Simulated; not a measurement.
Computed with an electronic-structure code, DFT PBE, scalar-relativistic, plane waves, PAW. Settings: cutoff 420 eV, Γ-centred meshes spaced at most about 0.3 Å⁻¹, and about 0.25 Å⁻¹ or finer for metals (2π included), Gaussian smearing. Collinear spin in cells that started with moments and kept them past the coarse steps, no spin elsewhere.

Each of these unrelaxed guesses is relaxed in cell and atoms within its symmetry. A guess keeps its type if space group and coordination stay and the shape of the cell changes little (axis ratios within about 15 %, angles within 6°); the volume may change.

1. Ga3Sb

```cif
data_structure
_symmetry_space_group_name_H-M 'P-3m1'
_symmetry_Int_Tables_number 164
_cell_length_a 3.7393
_cell_length_b 3.7393
_cell_length_c 7.6816
_cell_angle_alpha 90.000
_cell_angle_beta 90.000
_cell_angle_gamma 120.000
_cell_volume 93.02
loop_
_atom_site_label
_atom_site_type_symbol
_atom_site_symmetry_multiplicity
_atom_site_Wyckoff_symbol
_atom_site_fract_x
_atom_site_fract_y
_atom_site_fract_z
_atom_site_occupancy
Ga1 Ga 2 d 0.33333 0.66667 0.02611 1
Ga2 Ga 1 a 0.00000 0.00000 0.00000 1
Sb1 Sb 1 b 0.00000 0.00000 0.50000 1
```

2. IrRu4

```cif
data_structure
_symmetry_space_group_name_H-M 'P6_3/mmc'
_symmetry_Int_Tables_number 194
_cell_length_a 2.7049
_cell_length_b 2.7049
_cell_length_c 21.3681
_cell_angle_alpha 90.000
_cell_angle_beta 90.000
_cell_angle_gamma 120.000
_cell_volume 135.40
loop_
_atom_site_label
_atom_site_type_symbol
_atom_site_symmetry_multiplicity
_atom_site_Wyckoff_symbol
_atom_site_fract_x
_atom_site_fract_y
_atom_site_fract_z
_atom_site_occupancy
Ru1 Ru 4 f 0.33333 0.66667 0.65000 1
Ru2 Ru 4 f 0.33333 0.66667 0.05000 1
Ir1 Ir 2 c 0.33333 0.66667 0.25000 1
```

3. GdTaO2 (collinear spin from parallel moments)

```cif
data_structure
_symmetry_space_group_name_H-M 'P4/mmm'
_symmetry_Int_Tables_number 123
_cell_length_a 3.4005
_cell_length_b 3.4005
_cell_length_c 4.3690
_cell_angle_alpha 90.000
_cell_angle_beta 90.000
_cell_angle_gamma 90.000
_cell_volume 50.52
loop_
_atom_site_label
_atom_site_type_symbol
_atom_site_symmetry_multiplicity
_atom_site_Wyckoff_symbol
_atom_site_fract_x
_atom_site_fract_y
_atom_site_fract_z
_atom_site_occupancy
Gd1 Gd 1 d 0.50000 0.50000 0.50000 1
Ta1 Ta 1 a 0.00000 0.00000 0.00000 1
O1 O 1 b 0.00000 0.00000 0.50000 1
O2 O 1 c 0.50000 0.50000 0.00000 1
```

4. AlGa3P4

```cif
data_structure
_symmetry_space_group_name_H-M 'P-4m2'
_symmetry_Int_Tables_number 115
_cell_length_a 3.7687
_cell_length_b 3.7687
_cell_length_c 10.6596
_cell_angle_alpha 90.000
_cell_angle_beta 90.000
_cell_angle_gamma 90.000
_cell_volume 151.40
loop_
_atom_site_label
_atom_site_type_symbol
_atom_site_symmetry_multiplicity
_atom_site_Wyckoff_symbol
_atom_site_fract_x
_atom_site_fract_y
_atom_site_fract_z
_atom_site_occupancy
Al1 Al 1 c 0.50000 0.50000 0.50000 1
Ga1 Ga 2 e 0.00000 0.00000 0.75000 1
Ga2 Ga 1 b 0.50000 0.50000 0.00000 1
P1 P 2 g 0.50000 0.00000 0.87500 1
P2 P 2 g 0.50000 0.00000 0.37500 1
```

Question: Which keep their type?

Answer: Guesses 2, 3 and 4 keep their type.

```json
{"guess": "1", "kept": "no", "start group": "P-3m1", "end group": "P-3m1", "V start (Å³/atom)": "23.3", "V end": "23.2", "b/a and c/a, end over start": "1.00, 0.70", "nearest neighbours start": "Ga 6, Sb 14", "nearest neighbours end": "Ga 6/8, Sb 8"}
{"guess": "2", "kept": "yes", "start group": "P6_3/mmc", "end group": "P6_3/mmc", "V start (Å³/atom)": "13.5", "V end": "13.9", "b/a and c/a, end over start": "1.00, 1.00", "nearest neighbours start": "Ir 12, Ru 12", "nearest neighbours end": "Ir 12, Ru 12"}
{"guess": "3", "kept": "yes", "start group": "P4/mmm", "end group": "P4/mmm", "V start (Å³/atom)": "12.6", "V end": "13.0", "b/a and c/a, end over start": "1.00, 1.08", "nearest neighbours start": "Gd 6, O 6, Ta 6", "nearest neighbours end": "Gd 6, O 6, Ta 6"}
{"guess": "4", "kept": "yes", "start group": "P-4m2", "end group": "P-4m2", "V start (Å³/atom)": "18.9", "V end": "20.9", "b/a and c/a, end over start": "1.00, 1.00", "nearest neighbours start": "Al 4, Ga 4, P 4", "nearest neighbours end": "Al 4, Ga 4, P 4"}
```

Neighbours count within 15 % of an atom's shortest distance; end groups are read at 0.02 Å (0.05 Å in metals).

These runs have no spin–orbit coupling, which can matter for Ir, Sb and Ta. In such compounds of Gd a zero gap at this level may well be an artefact, since no Hubbard U is applied. Another magnetic order may lie lower. Cells relaxed within their symmetry can be saddle points.

In counts of neighbours, a slash parts the counts of unlike sites.

Run times: 4 of the runs behind this (PBE cell relaxation; inputs of 4 to 10 atoms) needed 2.4 to 6.4 min of wall time each, on one thread of various Arm Neoverse and Intel Xeon processors. Launch command: `dft run input.yaml --threads 1 --pin off --max-ram 2560MiB --backend cpu --events-out ev --progress --plain --runs-dir out`. The hosts were shared, so the times are rough. The program was a development build.
